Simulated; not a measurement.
# What a trial cell of Ba3Re relaxes into

Level of theory: DFT PBE, scalar-relativistic, plane waves, PAW. Cutoff 420 eV, Γ-centred k mesh, Gaussian smearing, no spin polarisation in the final step.

Ba3Re was placed on the anti-ReO3 structure type (Pm-3m, No. 221), with Ba in place of O, at a guessed volume.

```xyz
4
Lattice="5.4385 0.0000 0.0000 0.0000 5.4385 0.0000 0.0000 0.0000 5.4385" Properties=species:S:1:pos:R:3 pbc="T T T"
Ba    2.7192    0.0000    0.0000
Ba    0.0000    2.7192    0.0000
Ba    0.0000    0.0000    2.7192
Re    0.0000    0.0000    0.0000
```

Cell and atoms relax at zero pressure; the relaxation can't lower the symmetry of the start. After a coarse first stage the cell is made exact in the group found at 0.06 Å.

The zero of energy is the elements' standard structures at the same level; no fitted shifts are applied.

Question: What does it relax into?

Answer: It keeps Pm-3m (No. 221). The result has the ReO3 structure. Conventional cell: a = 6.026 Å. Ba has 2 Re at 3.01 Å; Re is coordinated by 6 Ba at 3.01 Å.

Space group Pm-3m (No. 221). a = 6.026 Å, b = 6.026 Å, c = 6.026 Å, α = 90.00°, β = 90.00°, γ = 90.00°
| atom | site | symmetry | x | y | z |
| --- | --- | --- | --- | --- | --- |
| Ba | 3d | 4/mm.m | 0.5000 | 0.0000 | 0.0000 |
| Re | 1a | m-3m | 0.0000 | 0.0000 | 0.0000 |

Question: What are its volume, energy, density and gap?

Answer: The volume per atom is 54.70 Å³. The density is 4.54 g/cm³ and the energy over the elements is 0.83 eV/atom. The gap on the 8×8×8 mesh is 0 eV (a metal).

The final run used a 8×8×8 mesh on its 4-atom cell and 0.10 eV smearing. For metals, differences of a few meV/atom aren't resolved. Spin–orbit coupling is left out. Symmetry constrained the relaxation, so the result can be a saddle point. The steps took about 40 core-seconds in all.

Cost: 3 runs of about 0.66 core-minutes in all, on Intel Xeon 6975P-C (Granite Rapids) (shared hosts).